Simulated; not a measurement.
## From the elastic tensor of HfMgN2 to moduli and sound speeds

Theory: DFT LDA, scalar-relativistic, plane waves, PAW. Cutoff 420 eV, 12×12×12 k-points (Γ-centred), fixed occupations. No spin polarisation.

It takes space group R-3m (No. 166, trigonal). Conventional cell: a = 3.145 Å, b = 3.145 Å, c = 15.139 Å, α = 90.00°, β = 90.00°, γ = 120.00°. Mg (site symmetry -3m) is surrounded by 6 N at 2.25 Å. Hf (site symmetry -3m) is surrounded by 6 N at 2.18 Å. Around N (site symmetry 3m) lie 3 Hf at 2.18 Å and 3 Mg at 2.25 Å.

The cell was built by swapping an element in a database structure (itself possibly hypothetical) and relaxing; it need not be the stable form of this composition. Spin–orbit coupling is left out, which can shift energies with elements as heavy as these.

Relaxed-ion constants (GPa, on the Cartesian axes of the calculation):
C11 = 478.6, C12 = 104.2, C13 = 77.2, C14 = -27.5, C22 = 478.6, C23 = 77.2, C24 = 27.5, C33 = 384.5, C44 = 110.9, C55 = 110.9, C56 = -27.5, C66 = 187.2 GPa; the others vanish.

Density 8.866 g/cm³; 4 atoms in 43.23 Å³.

The values that follow are for a polycrystal of randomly turned grains, by Hill's mean where one number stands.

With S = C⁻¹: B_V = (C11+C22+C33+2(C12+C13+C23))/9, G_V = (C11+C22+C33−C12−C13−C23+3(C44+C55+C66))/15, 1/B_R = S11+S22+S33+2(S12+S13+S23), 15/G_R = 4(S11+S22+S33−S12−S13−S23)+3(S44+S55+S66); Hill is their mean. Then v_l = √((B+4G/3)/ρ), v_t = √(G/ρ), v_m = [(2/v_t³+1/v_l³)/3]^(−1/3) and Θ = (ħ/k_B)·v_m·(6π²n/V)^(1/3) for n atoms in the volume V; E = 9BG/(3B+G), ν = (3B−2G)/(2(3B+G)) and A^U = 5G_V/G_R + B_V/B_R − 6.

- Bulk modulus, Voigt / Reuss / Hill: 206.5 / 203.4 / 204.9 GPa
- Shear modulus, Voigt / Reuss / Hill: 154.0 / 140.3 / 147.2 GPa
- Young's modulus: 356 GPa
- Poisson ratio: 0.210
- Pugh ratio B/G: 1.39
- Universal anisotropy index: 0.50
- Longitudinal and transverse sound speeds: 6727 and 4075 m/s
- Debye temperature from the mean sound speed: 606 K

Run time: the LDA elastic-constant run behind this (4 atoms in its input) took 5.7 min on one thread (processor not recorded). The program was a development build.
